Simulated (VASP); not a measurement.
Runs of VASP 6.6.1 on CaHg. All rows change the cell; the cell of one of them follows. The structure is cubic, space group Fm-3m (No. 225). The conventional cell has a = 5.880 Å, b = 5.880 Å, c = 5.880 Å, α = 90.00°, β = 90.00°, γ = 90.00°. Ca (site symmetry m-3m) is surrounded by 6 Hg at 2.94 Å. Hg (site symmetry m-3m) is surrounded by 6 Ca at 2.94 Å. The cell was built by a generator and needn't be a form met in nature.

```csv
task,cell,k mesh,cutoff (eV),gap on the mesh (eV),pressure (GPa),relaxed volume (Å³/atom)
single point,"species swapped into the SnSb type (Fm-3m, No. 225)",6 × 6 × 6,520,none,10.7,-
relaxation of cell and atoms,"relaxed from: species swapped into the SnSb type (Fm-3m, No. 225)",16 × 16 × 16,600,none,0.0,(a)
single point,"species swapped into the SnSb type (Fm-3m, No. 225)",16 × 16 × 16,520,none,0.0,-
relaxation of cell and atoms,"relaxed from: species swapped into the SnSb type (Fm-3m, No. 225)",6 × 6 × 6,600,none,0.0,31.72
```

Alike in all rows: level PBE; potentials or basis VASP PAW PBE potentials, release 64 (Ca_sv, Hg); no spin polarisation; smearing gaussian 0.1 eV.

Task: Estimate the missing entries.

Result: (a) 31.79.

Caveats: the volume moved by over 15 % at a fixed basis, so the end points are rough (some runs).

A k mesh can miss the band edges, and the runs leave out spin-orbit coupling on Hg.

A gap of «none» marks a metal or a gap under the smearing width.

Wall time of the runs with 2 atoms in the input: PBE single point (2 runs), 6.3 to 90 s each; PBE cell relaxation (2 runs), 22 to 98 s each. They ran on one MPI rank of Intel Xeon 6975P-C (Granite Rapids). Launch command: `mpirun -np 1 vasp_std > vasp.out`. The times give a sense of scale, and aren't a controlled comparison. The hosts were shared with other jobs.
